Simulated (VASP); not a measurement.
# Si2HC2 in VASP: a series of runs, part 2 of 3

VASP 6.6.1.

## (3) Single point, PBE+D3(BJ)

INCAR

```
  ALGO = Fast
  DIPOL = 0.5 0.5 0.227
  EDIFF = 1E-6
  ENCUT = 520
  GGA = PE
  IDIPOL = 3
  ISIF = 2
  ISMEAR = 0
  IVDW = 12
  LASPH = T
  LCHARG = T
  LDIPOL = T
  LELF = T
  LREAL = F
  LVACPOTAV = T
  LVHAR = T
  LWAVE = F
  NBANDS = 28
  NELM = 60
  PREC = Accurate
  SIGMA = 0.05
```

KPOINTS

```
k-points
0
Gamma
  6 6 1
```

POSCAR

```
Si2HC2
1.0
    6.1824279993     -0.0000000001      0.0000000000
   -3.0912139996      5.3541397045      0.0000000000
    0.0000000000      0.0000000000     18.0000000000
C Si H
4 4 2
Direct
    0.1666666667      0.3333333333      0.2222222222
    0.1666666667      0.8333333333      0.2222222222
    0.6666666667      0.3333333333      0.2222222222
    0.6666666667      0.8333333333      0.2222222222
    0.3333333333      0.1666666667      0.2222222222
    0.3333333333      0.6666666667      0.2222222222
    0.8333333333      0.1666666667      0.2222222222
    0.8333333333      0.6666666667      0.2222222222
    0.3192457720      0.5000000000      0.2472222222
    0.6807542280      0.5000000000      0.2472222222
```

Potentials or basis: VASP PAW PBE potentials, release 64 (C, Si, H).

Started as:

```bash
cat potpaw_PBE.64/C/POTCAR potpaw_PBE.64/Si/POTCAR potpaw_PBE.64/H/POTCAR > POTCAR
mpirun -np 1 vasp_std > vasp.out
```

OUTCAR:

```text
EDIFF = 1E-6
   ENCUT = 520
   GGA = PE
   ISIF = 2
   ISMEAR = 0
   IVDW = 12
   LASPH = T
   LREAL = F
   NELM = 60
   PREC = Accurate
 IVDW          = 12

 ion  position               nearest neighbor table
   1  0.167  0.333  0.222-   9 1.09   5 1.78   7 1.78   6 1.78
   2  0.167  0.833  0.222-   6 1.78   8 1.78   5 1.78
   3  0.667  0.333  0.222-  10 1.09   7 1.78   5 1.78   8 1.78
   4  0.667  0.833  0.222-   8 1.78   6 1.78   7 1.78
   5  0.333  0.167  0.222-   1 1.78   3 1.78   2 1.78   8 3.09   8 3.09   7 3.09   7 3.09   6 3.09
                             6 3.09
   6  0.333  0.667  0.222-   9 1.09   2 1.78   4 1.78   1 1.78   7 3.09   7 3.09   8 3.09   8 3.09
                             5 3.09   5 3.09
   7  0.833  0.167  0.222-   3 1.78   1 1.78   4 1.78   6 3.09   6 3.09   5 3.09   5 3.09   8 3.09
                             8 3.09
   8  0.833  0.667  0.222-  10 1.09   4 1.78   2 1.78   3 1.78   5 3.09   5 3.09   6 3.09   6 3.09
                             7 3.09   7 3.09
   9  0.319  0.500  0.247-   1 1.09   6 1.09
  10  0.681  0.500  0.247-   8 1.09   3 1.09

  LATTYP: Found a hexagonal cell.
 ALAT       =     6.1824279993
 C/A-ratio  =     2.9114774975

  Lattice vectors:

 A1 = (   6.1824279993,  -0.0000000001,   0.0000000000)
 A2 = (  -3.0912139996,   5.3541397045,   0.0000000000)
 A3 = (   0.0000000000,   0.0000000000,  18.0000000000)

Analysis of symmetry for initial positions (statically):
=====================================================================
 Subroutine PRICEL returns:
 Original cell was already a primitive cell.

 Routine SETGRP: Setting up the symmetry group for a
 hexagonal supercell.

 Subroutine GETGRP returns: Found  2 space group operations
 (whereof  1 operations were pure point group operations)
 out of a pool of 24 trial point group operations.

The static configuration has the point symmetry C_1 .
 The point group associated with its full space group is C_1h.

Analysis of symmetry for dynamics (positions and initial velocities):
=====================================================================
 Subroutine PRICEL returns:
 Original cell was already a primitive cell.

 Routine SETGRP: Setting up the symmetry group for a
 hexagonal supercell.

 Subroutine GETGRP returns: Found  2 space group operations
 (whereof  1 operations were pure point group operations)
 out of a pool of 24 trial point group operations.

The dynamic configuration has the point symmetry C_1 .
 The point group associated with its full space group is C_1h.

 Subroutine INISYM returns: Found  2 space group operations
 (whereof  1 operations are pure point group operations),
 and found     1 'primitive' translations

----------------------------------------------------------------------------------------

                                     Primitive cell

  volume of cell :     595.8285

  direct lattice vectors                    reciprocal lattice vectors
     6.182427999 -0.000000000  0.000000000     0.161748750  0.093385684  0.000000000
    -3.091214000  5.354139704  0.000000000     0.000000000  0.186771369  0.000000000
[... 75 lines left out ...]
   dimension x,y,z NGXF=    96 NGYF=   96 NGZF=  280
   ions per type =               4   4   2
   NGX,Y,Z   is equivalent  to a cutoff of  12.91, 12.91, 12.93 a.u.
   NGXF,Y,Z  is equivalent  to a cutoff of  25.81, 25.81, 25.86 a.u.
 SYSTEM =  unknown system
   PREC   = accura    normal or accurate (medium, high low for compatibility)
   ISTART =      0    job   : 0-new  1-cont  2-samecut
   ICHARG =      2    charge: 1-file 2-atom 10-const
   ISPIN  =      1    spin polarized calculation?
   LNONCOLLINEAR =      F non collinear calculations
   LSORBIT =      F    spin-orbit coupling
   LASPH  =      T    aspherical Exc in radial PAW
   ENCUT  =  520.0 eV  38.22 Ry    6.18 a.u.  11.50 11.50 33.47*2*pi/ulx,y,z
   NELM   =     60;   NELMIN=  2; NELMDL= -5     # of ELM steps
   EDIFF  = 0.1E-05   stopping-criterion for ELM
   LREAL  =      F    real-space projection
   EDIFFG = 0.1E-04   stopping-criterion for IOM
   NSW    =      0    number of steps for IOM
   IBRION =     -1    ionic relax: 0-MD 1-quasi-New 2-CG
   NFREE  =      0    steps in history (QN), initial steepest desc. (CG)
   ISIF   =      2    stress and relaxation
   ISYM   =      2    0-nonsym 1-usesym 2-fastsym
   POTIM  = 0.5000    time-step for ionic-motion
   TEBEG  =    0.0;   TEEND  =   0.0 temperature during run
   PSTRESS=    0.0 pullay stress
   NELECT =      34.0000    total number of electrons
   NUPDOWN=      -1.0000    fix difference up-down
   EMIN   =  10.00;   EMAX   =-10.00  energy-range for DOS
   EFERMI =   0.00;   METHOD = LEGACY
   ISMEAR =     0;   SIGMA  =   0.05  broadening in eV -4-tet -1-fermi 0-gaus
   EFERMI_NEDOS =   21; number of points for ismear=-14 and -15
   IALGO  =     68    algorithm
   IMIX   =      4    mixing-type and parameters
     AMIX     =   0.40;   BMIX     =  1.00
     AMIX_MAG =   1.60;   BMIX_MAG =  1.00
  volume/ion in A,a.u.               =      59.58       402.08
  Fermi-wavevector in a.u.,A,eV,Ry     =   0.630271  1.191040  5.404801  0.397242
  Thomas-Fermi vector in A             =   1.692847
   LORBIT       =      0    0 simple, 1 ext, 2 COOP (PROOUT), +10 PAW based schemes
   GGA     = PE    functional components
   LHFCALC =     F    Hartree Fock is set to
   AEXX    =    0.0000 exact exchange contribution
   IVDW    =    12    specifies the selected vdW correction
   LEPSILON=     F    determine dielectric tensor
   LRPA    =     F    only Hartree local field effects (RPA)
 non-spin polarized calculation
 RMM-DIIS sequential band-by-band and
 Gauss-broadening in eV      SIGMA  =   0.05
  energy-cutoff  :      520.00
  volume of cell :      595.83
 maximum number of plane-waves:     16135
 NGX is ok and might be reduce to    48
   NGX = 23   NGY = 23   NGZ = 67

 dipolmoment           0.000000      0.000000      0.009316 electrons x Angstroem

 number of electron      34.0000000 magnetization

 dipolmoment           0.000000      0.000000     -0.063555 electrons x Angstroem

 Free energy of the ion-electron system (eV)
  ---------------------------------------------------
  ext. energy  EPLUGINS =         0.00000000
  ---------------------------------------------------
  free energy    TOTEN  =       -49.21958026 eV

  energy without entropy =      -49.21469284  energy(sigma->0) =      -49.21713655

 E-fermi :  -1.0517     XC(G=0):  -2.4716

 val. band max:       -1.0782715911   @ k =   0.1667  -0.0000   0.0000
 cond. band min:      -1.0506472497   @ k =   0.0000   0.0000   0.0000
 fundamental gap:      0.0276243414
 Fermi energy:        -1.0517399093

 k-point     1 :       0.0000    0.0000    0.0000
  band No.  band energies     occupation
      1     -19.8640      2.00000
      2     -18.5552      2.00000
      3     -15.0868      2.00000
      4     -14.1822      2.00000
      5     -13.4731      2.00000
      6     -12.0938      2.00000
[... 392 lines left out ...]
     27       3.0721      0.00000
     28       3.4414      0.00000

------------------------ aborting loop because EDIFF is reached ----------------------------------------

 Edisp (eV)   -1.06966

 E8    (eV) :    -0.4104

  FORCE on cell =-STRESS in cart. coord.  units (eV):
  Direction    XX          YY          ZZ          XY          YZ          ZX
  --------------------------------------------------------------------------------------
  -------------------------------------------------------------------------------------
  Total      11.29154    36.26939    10.00531     0.00000   -11.26203    -0.00000
  in kB      30.36285    97.52806    26.90417     0.00000   -30.28350    -0.00000
  external pressure =       51.60 kB  Pullay stress =        0.00 kB

 VOLUME and BASIS-vectors are now :
 -----------------------------------------------------------------------------
  energy-cutoff  :      520.00
  volume of cell :      595.83
      direct lattice vectors                 reciprocal lattice vectors
     6.182427999 -0.000000000  0.000000000     0.161748750  0.093385684  0.000000000
    -3.091214000  5.354139704  0.000000000     0.000000000  0.186771369  0.000000000
     0.000000000  0.000000000 18.000000000     0.000000000  0.000000000  0.055555556

 POSITION                                       TOTAL-FORCE (eV/Angst)
 -----------------------------------------------------------------------------------
      0.00000      1.78471      4.00000        -0.340977     -2.211191     -2.337244
     -1.54561      4.46178      4.00000        -0.000000     -0.165942      0.317109
      3.09121      1.78471      4.00000         0.340977     -2.211191     -2.337244
      1.54561      4.46178      4.00000        -0.000000     -0.089159     -0.143614
      1.54561      0.89236      4.00000        -0.000000     -2.547360     -0.528384
     -0.00000      3.56943      4.00000        -7.400988     16.546961     -8.381569
      4.63682      0.89236      4.00000        -0.000000     -0.851096     -0.619285
      3.09121      3.56943      4.00000         7.400988     16.546961     -8.381569
      0.42811      2.67707      4.45000         7.541062    -12.508991     11.205900
      2.66311      2.67707      4.45000        -7.541062    -12.508991     11.205900
 -----------------------------------------------------------------------------------
    total drift:                               -0.000001     -0.000234      0.000504

  FREE ENERGIE OF THE ION-ELECTRON SYSTEM (eV)
  ---------------------------------------------------
  free  energy   TOTEN  =       -50.2892393085 eV

  energy  without entropy=      -50.2843518832  energy(sigma->0) =      -50.28679560

 vacuum level on the upper side and lower side of the slab         1.774         2.121
```

Wall time 12 min (1 thread of Intel Xeon Platinum 8259CL at 2.50GHz (Skylake/Cascade Lake), shared host); peak memory 0.77 GiB.

What came out:

- Free energy: -50.2892 eV
- Largest force: 19.971 eV/Å
- Band gap on the k mesh: none (metal or under the smearing width)
- Dispersion energy per atom: -0.107 eV
- Work function of the upper face: 2.83 eV
- Work function of the lower face: 3.17 eV

Forces in eV/Å, atoms in the order of the input:
```
C    -0.341  -2.211  -2.337
C     0.000  -0.166   0.317
C     0.341  -2.211  -2.337
C     0.000  -0.089  -0.144
Si    0.000  -2.547  -0.528
Si   -7.401  16.547  -8.382
Si    0.000  -0.851  -0.619
Si    7.401  16.547  -8.382
H     7.541 -12.509  11.206
H    -7.541 -12.509  11.206
```

## (4) Single point, PBE+D3(BJ)

INCAR

```
PREC = Accurate
ENCUT = 520
EDIFF = 1E-6
ISMEAR = 0
SIGMA = 0.05
LREAL = False
LASPH = True
NELM = 60
ALGO = Fast
ISIF = 2
LWAVE = False
LCHARG = False
LDIPOL = True
IDIPOL = 3
DIPOL = 0.5 0.5 0.245
GGA = PE
IVDW = 12
NBANDS = 28
```

KPOINTS

```
regular mesh
0
Gamma
  6 6 1
```

POSCAR, as its differences from that of step 3:

```diff
@@ -16,3 +16,3 @@
     0.8333333333      0.6666666667      0.2222222222
-    0.3192457720      0.5000000000      0.2472222222
-    0.6807542280      0.5000000000      0.2472222222
+    0.4044873632      0.5000000000      0.3361111111
+    0.5955126368      0.5000000000      0.3361111111
```

Started as:

```bash
cat potpaw_PBE.64/C/POTCAR potpaw_PBE.64/Si/POTCAR potpaw_PBE.64/H/POTCAR > POTCAR
mpirun -np 1 vasp_std > vasp.out
```

Wall time 11 min (1 thread of Intel Xeon Platinum 8259CL at 2.50GHz (Skylake/Cascade Lake), shared host); peak memory 0.79 GiB.

It converged, with:

- Free energy: -62.4341 eV
- Largest force: 4.033 eV/Å
- Band gap on the k mesh: 2.28 eV, direct
- Dispersion energy per atom: -0.116 eV

Forces in eV/Å, atoms in the order of the input:
```
C   -0.036 -0.011 -0.124
C    0.000  0.014  0.029
C    0.036 -0.011 -0.124
C    0.000  0.263 -0.344
Si   0.000 -0.099 -0.051
Si   0.107  0.135  0.037
Si   0.000 -0.272 -0.083
Si  -0.107  0.135  0.037
H    4.020 -0.077  0.311
H   -4.020 -0.077  0.311
```

Levels at points of the mesh, in eV from the valence-band top:
```csv
k point,band 14,band 15,band 16,band 17,band 18,band 19,band 20,band 21
"(0.00, 0.00, 0.00)",-1.24,-0.95,-0.64,-0.54,2.33,2.58,2.78,3.65
"(0.50, 0.00, 0.00)",-2.10,-1.70,-0.90,-0.49,2.72,3.45,3.88,4.56
"(0.00, 0.50, 0.00)",-2.07,-1.62,-1.13,-0.51,3.08,3.48,4.17,4.51
```

A hybrid or GW would open this gap; PBE tends to underestimate it.

[end of part 2 of 3]
